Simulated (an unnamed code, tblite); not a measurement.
BiB2As: GFN1-xTB, run from Python

These are simulated results from tblite 0.8.0, not measurements. The cell was built from a prototype and was relaxed with r2SCAN in plane waves (unnamed code). It may be hypothetical. All runs are without spin polarisation.

Space group R3m (No. 160), trigonal; a = 3.636 Å, c = 17.888 Å in the conventional setting, 17.06 Å³ an atom. Around As lie 4 B at 2.04–2.20 Å; around Bi lie 4 B at 2.28–2.39 Å; around B lie 3 As at 2.20 Å and 1 Bi at 2.39 Å; around B lie 1 As at 2.04 Å and 3 Bi at 2.28 Å.

tblite solves periodic systems at the zone centre alone, so the script builds a cluster of 3×3×1 conventional cells (108 atoms), which folds in a coarse mesh of k points.

Input script:

```python
import json
from ase import Atoms
from ase.build import make_supercell
from ase.units import Bohr, GPa, Hartree
from tblite.interface import Calculator

atoms = Atoms(['As', 'Bi', 'B', 'B'],
              cell=[[1.817752, 1.04948, 5.962743], [-1.817752, 1.04948, 5.962743], [0.0, -2.098959, 5.962743]],
              scaled_positions=[[0.001915, 0.001915, 0.001915], [0.499222, 0.499222, 0.499222], [0.632664, 0.632664, 0.632664], [0.1162, 0.1162, 0.1162]],
              pbc=True)
cluster = make_supercell(atoms, [[0, 3, -3], [3, -3, 0], [-1, -1, -1]])
calc = Calculator('GFN1-xTB', cluster.numbers, cluster.positions / Bohr, lattice=cluster.cell[:] / Bohr, periodic=cluster.pbc)
calc.set('temperature', 0.02 / Hartree)
calc.set('max-iter', 150)
res = calc.singlepoint()
levels = res.get('orbital-energies') * Hartree
nv = round(res.get('orbital-occupations').sum() / 2)
cells = len(cluster) // len(atoms)
out = {'energy_per_cell': res.get('energy') * Hartree / cells, 'homo': levels[nv - 1], 'lumo': levels[nv],
       'stress': (-res.get('virial') * Hartree / cluster.get_volume() / GPa).tolist(), 'charges': res.get('charges')[:len(atoms)].tolist(), 'electrons': 2 * nv / cells}
json.dump(out, open('results.json', 'w'))
for key, value in out.items():
    print(key, value)
```

Command: `python run.py`.

What it printed:

```
------------------------------------------------------------
  cycle        total energy    energy error   density error
------------------------------------------------------------
      1     -199.7827887663  -1.9983965E+02   8.9195962E-01
      2     -198.3440413754   1.4387474E+00   4.3689609E-01
      3     -175.0809021744   2.3263139E+01   6.1219217E-01
      4     -202.0839725284  -2.7003070E+01   1.2472038E-01
      5     -202.1472420218  -6.3269493E-02   5.5566307E-03
      6     -202.1440773709   3.1646510E-03   8.6655026E-03
      7     -202.1479793023  -3.9019315E-03   8.7358266E-04
      8     -202.1479913713  -1.2069008E-05   3.5403734E-04
      9     -202.1479962807  -4.9093969E-06   2.6643553E-04
     10     -202.1479992171  -2.9364035E-06   1.4637262E-04
     11     -202.1480002579  -1.0408162E-06   1.1243557E-04
     12     -202.1480010685  -8.1058309E-07   2.5187201E-05
     13     -202.1480011170  -4.8529870E-08   1.0241628E-05
------------------------------------------------------------

energy_per_cell -203.7306404611141
homo -7.9961236828073625
lumo -7.683943439619349
stress [[-5.19617383347747, -1.8574700270805612e-05, 2.418829133041951e-07], [-1.8574700271355147e-05, -5.196209081508551, -6.933447509105605e-06], [2.418829133064687e-07, -6.933447508921505e-06, -8.555778834803613]]
charges [0.1489282715454511, 0.5173615311418664, -0.19573454966299986, -0.47055604494139525]
electrons 16.0
```

The cycle table is in hartree for the whole cluster, and the lines after it are in eV (the energy for one cell). The printed stress is in GPa and positive in compression, and the pressure is its mean diagonal.

GFN1-xTB gives a gap of 0.31 eV. On the same cell, plane-wave PBE (unnamed code, 8×8×8 k points and the special points) gives a gap of 0.35 eV and r2SCAN a gap of 0.45 eV; on shared hosts these took about 11 and 23 core-seconds on the 4-atom cell. Spin-orbit coupling, left out in all these runs, can cut or reorder the gap by tenths of an eV, up to about 1 eV with Pb or Bi. xTB was fitted to molecules, so gaps, charges and pressures of solids can be far off, and the gap also depends on the size of the cluster.

The same script was run on cells scaled at fixed shape and fractional coordinates:

| volume (Å³/atom) | energy (meV/atom) | pressure (GPa, positive in compression) | gap (eV) |
| --- | --- | --- | --- |
| 15.02 | 11.5 | 10.35 | 2.03 |
| 16.04 | -20.5 | 0.33 | 1.09 |
| 17.06 | 0.0 | -6.32 | 0.31 |
| 18.09 | 49.6 | -9.20 | 0.00 |
| 19.11 | 120.4 | -12.75 | 0.00 |

The pressure crosses zero near 16.1 Å³/atom, but the curve is too rough for a fit.

xTB was fitted mostly to molecules, and a small cluster samples few k points, so gaps, pressures and kinks along a curve can be far from a solid's.

Spin-orbit coupling is left out; in compounds of Pb, Bi, Tl or Hg it can lower a gap by up to about 1 eV, split its edges or invert the bands.
